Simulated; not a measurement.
W, beta-Sn type: geometry optimisation

Theory: DFT, PBE, plane waves (420 eV) with PAW, scalar-relativistic.

k-point mesh 13×13×9, Fermi-Dirac smearing 0.1 eV, no spin polarisation. Cell and atoms relax.

Starting structure:

```
W
1.0
    -2.47918    2.47918    1.35363
     2.47918   -2.47918    1.35363
     2.47918    2.47918   -1.35363
W
2
Direct
  0.00000 0.00000 0.00000
  0.75000 0.25000 0.50000
```

Question: The pressure at the start is 15.0 GPa. By how much does the volume change?

Answer: From 16.64 to 16.48 Å³ per atom, -1.0 %. The final cell has a = 2.694 Å, b = 5.392 Å, c = 9.074 Å.

The cell has left the beta-Sn structure type; it ends in Fddd.

Question: How much energy does the relaxation gain?

Answer: 885.7 meV per atom.

Path of the relaxation (the plane waves are chosen anew near the end, which can shift the energy a little):

```
step  E − E(final) (meV/atom)  V (Å³/atom)  P (GPa)  max force (eV/Å)
   0                   885.66       16.640    15.00             0.000
   1                   871.71       18.669   -11.84             0.003
   2                   830.98       17.747    -1.63             0.004
   3                   826.56       17.592     0.35             0.006
   4                   735.87       17.462     0.68             0.011
   5                   536.61       17.253     0.09             0.013
   6                   298.14       16.949    -0.23             0.000
   7                   117.44       16.495     2.71             0.003
   8                    33.02       16.346     1.22             0.000
   9                    30.41       16.383    -0.11             0.001
  10                    30.38       16.376     0.02             0.001
  11                     4.73       16.376     2.19             0.001
  12                     0.32       16.446     0.63             0.001
  13                     0.05       16.480    -0.04             0.000
  14                     0.04       16.477     0.00             0.000
  15                     0.00       16.477     0.00             0.000
```

The k-point mesh keeps fewer symmetry operations than the starting structure has, so the cell can leave it.

The PBE relaxation behind this (2 atoms in its input) took 5.7 min (wall time) on one thread of Intel Xeon Platinum 8259CL (Skylake/Cascade Lake). Launch command: `dft run input.yaml --threads 1 --pin off --max-ram 3584MiB --backend cpu --events-out ev --progress --plain --runs-dir out`. The host was shared, so the time is rough. The program was a development build.
